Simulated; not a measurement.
Input

```yaml
crystal:
  lattice:
    - [3.4889286239, 0.0, 0.0]
    - [-1.744464312, 3.0215008203, 0.0]
    - [0.0, 0.0, 11.2191879742]
  atoms:
    - { symbol: "Y", position: [0.0, 0.0, 0.0] }
    - { symbol: "Y", position: [1.0, 0.0, 0.5] }
    - { symbol: "Y", position: [0.3333333333, 0.6666666667, 0.25] }
    - { symbol: "Y", position: [0.6666666667, 0.3333333333, 0.75] }
hamiltonian:
  xc: lda
  pseudopotentials:
    kind: paw
    paw:
      "Y": "pseudopotentials/Y.paw"
basis:
  ecutwfc: 420
  fft_grid_basis: typed
kpoints:
  mp_grid: { grid: [12, 12, 4], shift: [0, 0, 0] }
magnetization:
  spin_polarized: false
scf:
  occupations: { method: fermi_dirac, width: 0.1 }
  lower_state_search: "off"
output:
  stress: true
```

Terminal output

```
Warning: the record states the generating functional pbe (its physics header spells it `PBE`), which answers neither for hamiltonian.xc's functional nor for the lda family's — results may be inconsistent (PPs are generated against a specific XC)
Engine: dft, x86_64-unknown-linux-gnu
Pseudopotentials: kind: paw
Pseudopotential: Y, paw, valence charge 11, recommended cutoff 420 eV (normal) 
Functional definition: SPW92
  exchange = slater_x
  correlation = pw_c
Crystal: 4 atoms, lattice volume = 118.270 Å³
Basis set: ecut = 420 eV, 2299 PW (Γ)
Bands: 27, of which v1, the nominal top of the filled ones, is band 22 counted from 1 (21 counted from 0)
Symmetry: 24 space group operations
Space group: P63/mmc (ITA 194), of the structure as read, at distance tolerance 4.9e-5 Å
k-points: 57 of 576
Non-local potential: Y, projectors of the file, l = 0: 3, l = 1: 2, l = 2: 2, l = 3: 1
PAW form: soft (Blöchl's): semilocal exchange-correlation on the pseudo side does not see the compensation charge
PAW frozen core: Y, regenerated for the run's functional, and the local potential with it (the file was generated under x = pbe(κ = 0.804, μ = 0.2195149727645171), c = pbe(β = 0.06672455060314922))
PAW one-centre angular grid: Y, 590 points (default); XC on 64 Gauss nodes
Initial density: superposition of atomic densities (neutral atoms: chi_scale 0, normalization atom), corrected by the library's trained network
Initial wavefunctions: pseudopotential atomic-orbital guess
Functional: x = slater, c = lda
SCF iter   1: F=—  HF=-14982.348511 eV  |F-HF|=—  |Δ(HF+E_count)|=         —  Δρ=5.20e-3  dr2=1.15e-2  ethr=1.77e-3  ⟨swp⟩=4.5  Hψ=13611  notcnv=0
automatic band count: the SCF goes on with 32 bands, as 27 were too few: the levels above may hold too much charge
SCF iter   2: F=—  HF=-14982.345412 eV  |F-HF|=—  |Δ(HF+E_count)|=   3.10e-3  Δρ=2.82e-3  dr2=3.89e-3  ethr=2.61e-5  ⟨swp⟩=1.4  Hψ=2504  notcnv=0
SCF iter   3: F=—  HF=-14982.345034 eV  |F-HF|=—  |Δ(HF+E_count)|=   3.78e-4  Δρ=3.27e-4  dr2=1.27e-4  ethr=8.83e-6  ⟨swp⟩=3.0  Hψ=3144  notcnv=0
SCF iter   4: F=—  HF=-14982.345027 eV  |F-HF|=—  |Δ(HF+E_count)|=   7.10e-6  Δρ=6.02e-5  dr2=9.81e-6  ethr=2.88e-7  ⟨swp⟩=1.0  Hψ=1824  notcnv=0
SCF iter   5: F=—  HF=-14982.345028 eV  |F-HF|=—  |Δ(HF+E_count)|=   5.06e-7  Δρ=2.03e-5  dr2=3.99e-7  ethr=2.23e-8  ⟨swp⟩=1.9  Hψ=2067  notcnv=0
SCF iter   6: F=-14982.345028 eV  HF=-14982.345028 eV  |F-HF|=7.97e-9  |Δ(HF+E_count)|=   3.00e-8  Δρ=4.23e-6  dr2=2.36e-8  ethr=2.27e-10  ⟨swp⟩=4.0  Hψ=5332  notcnv=0
SCF 1 converged in 6 iterations: F = -14982.345028 eV  dr2 = 2.36e-8
SCF converged after 6 iterations
Free energy (F): -14982.345028 eV
Harris-Foulkes:  -14982.345028 eV  (|F-HF|=7.97e-9)
Internal energy: -14982.159049 eV  (E = F + TS)
E sigma→0 (E₀):  -14982.252038 eV
Entropy (-TS):   -0.185978 eV (-46.495 meV/atom)
Fermi energy:    10.345454 eV
--- Per-component energies (eV) ---
  E_band       = -433.493201
  E_kinetic    = 1226.588850
  E_local      = -2320.146068  (includes V_loc(G=0)·N_el)
  E_nonlocal   = 218.133430
  E_hartree    = 732.040543
  E_xc         = -687.366637
  E_vxc        = -794.880000  (∫ρ·V_xc dr)
  E_paw        = -10898.032520  (= ΣΔE_a)
  E_vpaw       = -227.271104  (= ΣTr[D̂ρ^β])
  E_aug_tail   = 0.000006  (compensation charges beyond the density's cutoff)
  E_ewald      = -3254.694995
  E_core_change = 1.318343  (= ΣΔE_core)
  E_smearing   = -0.185978  (= −TS)
  E_closure    = -0.000000  (closes the sum)
  Σ components = -14982.345028   (vs F -14982.345028, Δ=0.00e0)
--- Stress (GPa, compression-positive) ---
        0.008805      -0.000000      -0.000000
        0.000000       0.008805       0.000000
       -0.000000       0.000000       0.036495
  P = ⅓ Tr σ = 0.0180 GPa (0.180 kbar)
```

Launched by

```sh
dft run input.yaml --threads 2 --pin off --max-ram 5120MiB --backend cpu --events-out ev --progress --plain --runs-dir out
```

On 2 threads of AMD EPYC 7571 (shared host) this took about 14 s of wall time and 27 s of CPU time.
